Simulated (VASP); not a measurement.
# ZnSe (Imm2) in VASP: notebook

Runs on ZnSe. Level: LDA. Tasks: relaxation of cell and atoms, electrostatic potential.

Everything below comes from runs of VASP 6.6.1. Logs are shortened: lines on timing, memory, paths and dates and some standing lists are left out, and cuts for length are marked.

**1. The structure**

Symmetry: Imm2, No. 44, orthorhombic system. The conventional cell has a = 3.970 Å, b = 4.036 Å, c = 5.708 Å, α = 90.00°, β = 90.00°, γ = 90.00°. Zn (site symmetry mm2) is surrounded by 4 Se at 2.44 to 2.47 Å. Se (site symmetry mm2) has 4 Zn at 2.44 to 2.47 Å as nearest neighbours.

The cell was built by a generator and isn't the measured one.

**2. Relaxation of cell and atoms, LDA**

The input, INCAR:

```
PREC     = Accurate       # precision mode
ENCUT    = 600            # plane-wave cutoff, eV
EDIFF    = 1E-7           # SCF threshold, eV
ISMEAR   = 0              # smearing method
SIGMA    = 0.02           # smearing width, eV
LREAL    = False          # projectors in reciprocal space
LASPH    = True           # aspherical terms in the spheres
NELM     = 100            # most SCF steps
ALGO     = Normal         # electronic algorithm
ISIF     = 3              # what is computed and relaxed
LWAVE    = False          # write WAVECAR
LCHARG   = False          # write CHGCAR
GGA      = CA             # functional
IBRION   = 2              # ionic algorithm
NSW      = 60             # ionic steps
EDIFFG   = -0.005         # ionic threshold
LATTICE_CONSTRAINTS= .FALSE. .FALSE. .TRUE.
```

The input, KPOINTS:

```
regular mesh
0
Gamma
  8 6 8
```

The input, POSCAR:

```
ZnSe
1.0
    4.0358357053      0.0000000000      0.0000000000
    0.0000000000      5.7075335900      0.0000000000
    0.0000000000      0.0000000000      3.9697874984
Zn Se
2 2
Direct
    0.0000000000      0.0000000000      0.0000000000
    0.5000000000      0.5000000000      0.5000000000
    0.0000000000      0.2500000000      0.5000000000
    0.5000000000      0.7500000000      0.0000000000
```

Potentials or basis: VASP PAW LDA potentials, release 64 (Zn, Se).

Command:

```
$ cat potpaw_LDA.64/Zn/POTCAR potpaw_LDA.64/Se/POTCAR > POTCAR
$ mpirun -np 1 vasp_std > vasp.out
```

OUTCAR:

```text
PREC = Accurate
   ENCUT = 600
   EDIFF = 1E-7
   ISMEAR = 0
   LREAL = False
   LASPH = True
   NELM = 100
   ISIF = 3
   GGA = CA
   IBRION = 2
   NSW = 60
   EDIFFG = -0.005

 ion  position               nearest neighbor table
   1  0.000  0.000  0.000-   3 2.44   3 2.44   4 2.47   4 2.47
   2  0.500  0.500  0.500-   4 2.44   4 2.44   3 2.47   3 2.47
   3  0.000  0.250  0.500-   1 2.44   1 2.44   2 2.47   2 2.47
   4  0.500  0.750  0.000-   2 2.44   2 2.44   1 2.47   1 2.47

  LATTYP: Found a simple orthorhombic cell.
 ALAT       =     3.9697874984
 B/A-ratio  =     1.0166377185
 C/A-ratio  =     1.4377428495

  Lattice vectors:

 A1 = (   0.0000000000,   0.0000000000,   3.9697874984)
 A2 = (   4.0358357053,   0.0000000000,   0.0000000000)
 A3 = (   0.0000000000,   5.7075335900,   0.0000000000)

Analysis of symmetry for initial positions (statically):
=====================================================================
 Subroutine PRICEL returns following result:

  LATTYP: Found a body centered orthorhombic cell.
 ALAT       =     3.9697874984
 B/A-ratio  =     1.0166377185
 C/A-ratio  =     1.4377428495

  Lattice vectors:

 A1 = (  -2.0179178527,  -2.8537667950,  -1.9848937492)
 A2 = (   2.0179178527,  -2.8537667950,   1.9848937492)
 A3 = (  -2.0179178527,   2.8537667950,   1.9848937492)

   2 primitive cells build up your supercell.

 Routine SETGRP: Setting up the symmetry group for a
 simple orthorhombic supercell.

 Subroutine GETGRP returns: Found  4 space group operations
 (whereof  4 operations were pure point group operations)
 out of a pool of  8 trial point group operations.

The static configuration has the point symmetry C_2v.

Analysis of symmetry for dynamics (positions and initial velocities):
=====================================================================
 Subroutine PRICEL returns following result:

  LATTYP: Found a body centered orthorhombic cell.
 ALAT       =     3.9697874984
 B/A-ratio  =     1.0166377185
 C/A-ratio  =     1.4377428495

  Lattice vectors:

 A1 = (  -2.0179178527,  -2.8537667950,  -1.9848937492)
 A2 = (   2.0179178527,  -2.8537667950,   1.9848937492)
 A3 = (  -2.0179178527,   2.8537667950,   1.9848937492)

   2 primitive cells build up your supercell.

 Routine SETGRP: Setting up the symmetry group for a
 simple orthorhombic supercell.

 Subroutine GETGRP returns: Found  4 space group operations
 (whereof  4 operations were pure point group operations)
 out of a pool of  8 trial point group operations.

The dynamic configuration has the point symmetry C_2v.

 Subroutine INISYM returns: Found  4 space group operations
 (whereof  4 operations are pure point group operations),
 and found     2 'primitive' translations

----------------------------------------------------------------------------------------

                                     Primitive cell

  volume of cell :      45.7214

  direct lattice vectors                    reciprocal lattice vectors
    -2.017917853 -2.853766795 -1.984893749    -0.247780156 -0.175207028  0.000000000
     2.017917853 -2.853766795  1.984893749     0.000000000 -0.175207028  0.251902652
    -2.017917853  2.853766795  1.984893749    -0.247780156  0.000000000  0.251902652

  length of vectors
     4.019425404  4.019425404  4.019425404     0.303467475  0.306842711  0.353341127

  position of ions in fractional coordinates (direct lattice)
     0.000000000  0.000000000  0.000000000
     0.750000000  0.250000000  0.500000000

  ion indices of the primitive-cell ions
   primitive index   ion index
                 1           1
                 2           3

----------------------------------------------------------------------------------------

 KPOINTS: regular mesh

Automatic generation of k-mesh.
 Grid dimensions read from file:
 generate k-points for:    8    6    8

 Generating k-lattice:

  Cartesian coordinates                     Fractional coordinates (reciprocal lattice)
     0.030972519  0.000000000  0.000000000     0.125000000  0.000000000  0.000000000
     0.000000000  0.029201171  0.000000000     0.000000000  0.166666667  0.000000000
     0.000000000  0.000000000  0.031487832     0.000000000  0.000000000  0.125000000

  Length of vectors
     0.030972519  0.029201171  0.031487832

  Shift w.r.t. Gamma in fractional coordinates (k-lattice)
     0.000000000  0.000000000  0.000000000

 Subroutine IBZKPT returns following result:
 ===========================================

 Found    100 irreducible k-points:

 Following reciprocal coordinates:
            Coordinates               Weight
  0.000000  0.000000  0.000000      1.000000
  0.125000  0.000000  0.000000      2.000000
  0.250000  0.000000  0.000000      2.000000
  0.375000  0.000000  0.000000      2.000000
  0.500000  0.000000  0.000000      1.000000
  0.000000  0.166667  0.000000      2.000000
[... 16 lines left out ...]
  0.250000  0.000000  0.125000      4.000000
  0.375000  0.000000  0.125000      4.000000
 [... further k-points ...]
   k-points           NKPTS =    100   k-points in BZ     NKDIM =    100   number of bands    NBANDS=     22
   number of dos      NEDOS =    301   number of ions     NIONS =      4
   total plane-waves  NPLWV =  49152
   dimension x,y,z NGX =    32 NGY =   48 NGZ =   32
   dimension x,y,z NGXF=    64 NGYF=   96 NGZF=   64
   ions per type =               2   2
   NGX,Y,Z   is equivalent  to a cutoff of  13.18, 13.98, 13.40 a.u.
   NGXF,Y,Z  is equivalent  to a cutoff of  26.36, 27.96, 26.80 a.u.
 SYSTEM =  unknown system
   PREC   = accura    normal or accurate (medium, high low for compatibility)
   ISTART =      0    job   : 0-new  1-cont  2-samecut
   ICHARG =      2    charge: 1-file 2-atom 10-const
   ISPIN  =      1    spin polarized calculation?
   LNONCOLLINEAR =      F non collinear calculations
   LSORBIT =      F    spin-orbit coupling
   LASPH  =      T    aspherical Exc in radial PAW
   ENCUT  =  600.0 eV  44.10 Ry    6.64 a.u.   8.06 11.40  7.93*2*pi/ulx,y,z
   NELM   =    100;   NELMIN=  2; NELMDL= -5     # of ELM steps
   EDIFF  = 0.1E-06   stopping-criterion for ELM
   LREAL  =      F    real-space projection
   EDIFFG = -.5E-02   stopping-criterion for IOM
   NSW    =     60    number of steps for IOM
   IBRION =      2    ionic relax: 0-MD 1-quasi-New 2-CG
   NFREE  =      1    steps in history (QN), initial steepest desc. (CG)
   ISIF   =      3    stress and relaxation
   ISYM   =      2    0-nonsym 1-usesym 2-fastsym
   POTIM  = 0.5000    time-step for ionic-motion
   TEBEG  =    0.0;   TEEND  =   0.0 temperature during run
   PSTRESS=    0.0 pullay stress
   NELECT =      36.0000    total number of electrons
   NUPDOWN=      -1.0000    fix difference up-down
   EMIN   =  10.00;   EMAX   =-10.00  energy-range for DOS
   EFERMI =   0.00;   METHOD = LEGACY
   ISMEAR =     0;   SIGMA  =   0.02  broadening in eV -4-tet -1-fermi 0-gaus
   EFERMI_NEDOS =   21; number of points for ismear=-14 and -15
   IALGO  =     38    algorithm
   IMIX   =      4    mixing-type and parameters
     AMIX     =   0.40;   BMIX     =  1.00
     AMIX_MAG =   1.60;   BMIX_MAG =  1.00
  volume/ion in A,a.u.               =      22.86       154.27
  Fermi-wavevector in a.u.,A,eV,Ry     =   1.199847  2.267382 19.587399  1.439633
  Thomas-Fermi vector in A             =   2.335699
   LORBIT       =      0    0 simple, 1 ext, 2 COOP (PROOUT), +10 PAW based schemes
   GGA     = CA    functional components
   LHFCALC =     F    Hartree Fock is set to
   AEXX    =    0.0000 exact exchange contribution
   IVDW    =     0    specifies the selected vdW correction
   LEPSILON=     F    determine dielectric tensor
   LRPA    =     F    only Hartree local field effects (RPA)
 conjugate gradient relaxation of ions
 non-spin polarized calculation
 Gauss-broadening in eV      SIGMA  =   0.02
  energy-cutoff  :      600.00
  volume of cell :       91.44
 maximum number of plane-waves:      3096
   NGX = 17   NGY = 23   NGZ = 15

--------------------------------------- Ionic step        1  -------------------------------------------

 number of electron      36.0000021 magnetization

 Free energy of the ion-electron system (eV)
  ---------------------------------------------------
  ext. energy  EPLUGINS =         0.00000000
  ---------------------------------------------------
  free energy    TOTEN  =       -14.68884835 eV

  energy without entropy =      -14.68884835  energy(sigma->0) =      -14.68884835

------------------------ aborting loop because EDIFF is reached ----------------------------------------

  FORCE on cell =-STRESS in cart. coord.  units (eV):
  Direction    XX          YY          ZZ          XY          YZ          ZX
  --------------------------------------------------------------------------------------
  -------------------------------------------------------------------------------------
  Total       -2.3706880     -2.0580611     -1.3418368      0.0000000      0.0000000      0.0000000
  in kB      -41.5370621    -36.0594950    -23.5104569      0.0000000      0.0000000      0.0000000
  external PRESSURE =     -33.7023380 kB  Pullay stress =       0.0000000 kB
[... 137 lines left out ...]
  energy  without entropy=      -14.7067016847  energy(sigma->0) =      -14.70670168

--------------------------------------- Ionic step        5  -------------------------------------------

 number of electron      35.9999991 magnetization

 Free energy of the ion-electron system (eV)
  ---------------------------------------------------
  ext. energy  EPLUGINS =         0.00000000
  ---------------------------------------------------
  free energy    TOTEN  =       -14.70740958 eV

  energy without entropy =      -14.70740958  energy(sigma->0) =      -14.70740958

 E-fermi :   1.9084     XC(G=0):  -9.7854

 val. band max:        1.8304464669   @ k =   0.0000   0.0000   0.0000
 cond. band min:       2.8043221658   @ k =   0.0000   0.0000   0.0000
 fundamental gap:      0.9738756989
 Fermi energy:         1.9083793632

 k-point     1 :       0.0000    0.0000    0.0000
  band No.  band energies     occupation
      1     -11.7342      2.00000
      2     -10.6489      2.00000
      3      -5.0766      2.00000
      4      -5.0762      2.00000
      5      -5.0564      2.00000
      6      -5.0426      2.00000
[... 574 lines left out ...]
      6      -4.9388      2.00000
[... 14 lines left out ...]
     21       6.6352      0.00000
     22       7.5817      0.00000

 [... further k-points ...]

------------------------ aborting loop because EDIFF is reached ----------------------------------------

  FORCE on cell =-STRESS in cart. coord.  units (eV):
  Direction    XX          YY          ZZ          XY          YZ          ZX
  --------------------------------------------------------------------------------------
  -------------------------------------------------------------------------------------
  Total       -1.8999656     -1.4226666      0.0088049      0.0000000      0.0000000      0.0000000
  in kB      -34.0890704    -25.5254000      0.1579776      0.0000000      0.0000000      0.0000000
  external PRESSURE =     -19.8188309 kB  Pullay stress =       0.0000000 kB
[... 19 lines left out ...]
  FREE ENERGIE OF THE ION-ELECTRON SYSTEM (eV)
  ---------------------------------------------------
  free  energy   TOTEN  =       -14.7074095827 eV

  energy  without entropy=      -14.7074095827  energy(sigma->0) =      -14.70740958

 reached required accuracy - stopping structural energy minimisation
```

It took 7.3 min on 1 thread of Intel Xeon Platinum 8259CL at 2.50GHz (Skylake/Cascade Lake), shared host; peak memory 0.36 GiB.

What came out:

| Quantity | Value |
| --- | --- |
| Free energy | -14.7074 eV |
| Relaxed volume | 22.32 Å³/atom |
| Relaxed cell | a = 4.036 Å, b = 5.708 Å, c = 3.877 Å, α = 90.00°, β = 90.00°, γ = 90.00° |
| Space group after relaxing (to 0.05 Å) | Imm2 (No. 44) |
| Energy gained by relaxing | 4.6 meV/atom |
| Ionic steps | 5 |
| Pressure after relaxing | -2.0 GPa |
| Band gap on the k mesh | 0.97 eV |

The path:
| step | energy change (eV) | largest force (eV/Å) | pressure (GPa) | volume (Å³) |
| --- | --- | --- | --- | --- |
| 1 | 0.0000 | 0.0737 | -3.37 | 91.44 |
| 2 | -0.0140 | 0.1262 | -2.39 | 89.96 |
| 3 | -0.0147 | 0.1440 | -2.08 | 89.54 |
| 4 | -0.0179 | 0.0617 | -2.02 | 89.40 |
| 5 | -0.0186 | 0.0004 | -1.98 | 89.30 |

Final structure:
```
CELL_PARAMETERS angstrom
4.03584 0.00000 0.00000
0.00000 5.70753 0.00000
0.00000 0.00000 3.87667
ATOMIC_POSITIONS crystal
Zn 0.00000 0.99674 0.00000
Zn 0.50000 0.49674 0.50000
Se 0.00000 0.25326 0.50000
Se 0.50000 0.75326 0.00000
```

Expect the measured gap to be larger: semilocal functionals such as LDA lack the derivative discontinuity.

(Continued in part 2 of 2.)
